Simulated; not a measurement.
# Competing defect configurations in α-quartz SiO2, charge 0

Calculated with an electronic-structure code (density functional theory, PAW, plane waves); no spin–orbit coupling unless a column names it. Supercell Si22Na2O48, charge 0, a = 9.902 Å, b = 9.902 Å, c = 10.886 Å, α = 90.00°, β = 90.00°, γ = 120.00°, the single k point (¼, ¼, ¼) without its symmetry partners. All starts hold the same atoms, so total energies compare directly. Each was relaxed with PBEsol in a fixed cell; other functionals are single points on PBEsol atoms.

Starts (places in fractions of the cell):
- start 1: Na started on a Si site and Na started on a Si site, 4.43 Å apart on the ideal sites at (0.265, 0.265, 0.500; 0.735, 0.500, 0.667)
- start 2: Na started on a Si site and Na started on a Si site, 7.36 Å apart on the ideal sites at (0.265, 0.265, 0.500; 0.265, 0.765, 0.000)
- start 3: Na started on a Si site and Na started on a Si site, 4.40 Å apart on the ideal sites at (0.265, 0.265, 0.500; 0.235, 0.000, 0.167)
- start 4: Na started on a Si site and Na started on a Si site, 3.08 Å apart on the ideal sites at (0.265, 0.265, 0.500; 0.235, 0.000, 0.667)

Which start is likely to end lowest, and by about how much?

PBEsol: start 4, by 3.39 eV over the next; r²SCAN: start 4, by 3.32 eV over the next.

| start | PBEsol energy above the lowest (eV) | r²SCAN energy above the lowest (eV) | moment (μB; PBEsol, r²SCAN) | nearest atoms at the end (Å) |
| --- | --- | --- | --- | --- |
| start 1 | 3.68 | 3.62 | 6.0; 6.0 | O 2.19, O 2.19, O 2.19, O 2.23 |
| start 2 | 3.56 | 3.70 | 6.0; 6.0 | O 2.17, O 2.17, O 2.29, O 2.29 |
| start 3 | 3.39 | 3.32 | 4.0; 4.0 | O 2.12, O 2.18, O 2.19, O 2.25 |
| start 4 | 0.00 | 0.00 | 2.0 (absolute 4.2); 2.0 (absolute 4.3) | O 2.14, O 2.25, O 2.34, O 2.47 |

The functionals agree on the lowest. By r²SCAN the Boltzmann weight of the second against the lowest is about 2e-17 at 1000 K, before site counts and vibrations. In start 2, start 4 an atom moved over 1.2 Å, so the end is another structure than the start's name says. The ends differ in spin, and semilocal functionals are unreliable for the order of spin states.

Nearest atoms count from the first placed atom, else from the first vacant site. Each end is a point of small forces, not tested as a minimum, and a lower structure may exist that no start reached.

Wall-clock times with 72 atoms in the input: r2SCAN single point (4 runs), 5.6 to 8.7 s each; PBEsol relaxation (4 runs), 17 to 45 s each. They ran on one NVIDIA GB200 GPU, with 8 threads of Arm Neoverse V2. Launch command: `dft run in.yaml --threads 8 --pin off --max-ram 118750MiB --runs-dir r --events-out ev --progress --plain --backend cuda --devices 0, --max-vram 170GiB`. The times give a sense of scale, and aren't a controlled comparison. The hosts were shared with other jobs. The program was a development build.
